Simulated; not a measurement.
The computed numbers are results of r²SCAN, scalar-relativistic (no spin polarisation) in a plane-wave PAW code at 500 eV, Γ-centred 10×10×10 mesh, 0.05 eV Gaussian smearing. The datasets are the program's generated set soft_2.

The calculation on XS, where X is one element, gave:

```yaml
Space_group: F-43m (No. 216)
Conventional_cell: a = 6.199 Å, b = 6.199 Å, c = 6.199 Å, α = 90.00°, β = 90.00°, γ = 90.00°
Volume: 29.78 Å³/atom
Band_gap: 0.41 eV
Smallest_direct_gap: 0.44 eV
Bader_charges: X 1.50; S -1.50 e
f_electrons_orthogonalised_atomic_orbitals: X 13.87
Formation_energy_from_the_elements_0_K_uncorrected: -2.07 eV/atom
Bulk_modulus_Birch–Murnaghan: 45 GPa
Pressure_derivative_B0′: 4.0
Shear_modulus_Hill: 8.9 GPa
Young's_modulus: 25 GPa
Poisson's_ratio: 0.41
Elastically_stable: yes
```

Sites: X on 4a, S on 4d.

Q: Which element is X?
A. Er
B. Yb
C. Lu
D. Tm

A: B. X is Yb, so the compound is YbS.

This is a trial structure; measured cells of the compound in the Crystallography Open Database are in space group Fm-3m (rock salt).

For elements this heavy, spin–orbit coupling would shift levels and gaps; it isn't included here.

Wall-clock times with 2 atoms in the input, where recorded: r2SCAN single point (6 runs), 8.6 to 39 s each; r2SCAN elastic-constant run, 3.9 min. They ran on 2 threads of Arm Neoverse V1. This isn't a like-for-like benchmark. The hosts were shared, so the times are rough. The program was a development build.
